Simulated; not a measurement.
Relaxed sheet of BSbF2 (a trial structure of the chair type), cell area A = 12.911 Å²:

```
B Sb F
1.0
     3.86114    0.00000    0.00000
    -1.93057    3.34384    0.00000
     0.00000    0.00000   32.00000
B Sb F
1 1 2
Cartesian
  0.0000 2.2292 16.3284
  1.9306 1.1146 15.6620
  0.0000 2.2292 17.7167
  1.9306 1.1146 13.7429
```

The calculation used an electronic-structure code, DFT PBE+D3(BJ), scalar-relativistic, plane waves, PAW. Settings: cutoff 420 eV, Γ-centred mesh 12×12×1 on the computed 4-atom cell, Gaussian smearing of 0.02 eV; no spin polarisation. No periodic images along c.

Under biaxial strain, atoms relaxed, stress positive in compression; ΔE is the free energy at this smearing, of which the stress is the derivative:

| strain (%) | σxx (N/m) | σyy (N/m) | ΔE (meV/cell) | thickness (Å) |
| --- | --- | --- | --- | --- |
| -2 | 1.390 | 1.390 | 21.32 | 3.991 |
| +2 | -1.109 | -1.109 | 18.73 | 3.958 |

Q: Which in-plane elastic constants follow from the stresses?

A: With εxx = εyy = ε the tension along x is (C11 + C12)ε. The central difference gives C11 + C12 = (1.390 − (-1.109))/0.04 = 62.5 N/m and C22 + C12 = 62.5 N/m. The layer modulus for a change of area, (C11 + C22 + 2C12)/4, is 31.2 N/m.

Q: Do the energies agree?

A: The second difference [ΔE(−ε) + ΔE(+ε)]/(A·ε²) = (21.32 + 18.73) meV/(12.911 Å² × 0.0004) × 16.02 N/m per eV/Å² = 124.2 N/m should equal C11 + C22 + 2C12 = 124.9 N/m; they differ by 0.6 %, so the two routes agree. The stress in compression and in tension differ in size because of the third-order constants.

Q: The unstrained thickness between the outer atoms is 3.974 Å. How does it respond?

A: d ln t/dε = (3.958 − 3.991)/(3.974 × 0.04) = -0.21: the sheet thins as it is stretched, as its bonds turn towards the plane.

Wall time of the runs with 4 atoms in the input, where recorded: PBE+D3(BJ) relaxation (5 runs), 84 s to 2 min each; PBE+D3(BJ) cell relaxation, 1.8 min. They ran on one thread (processor not recorded). The times give a sense of scale, and aren't a controlled comparison. The program was a development build.
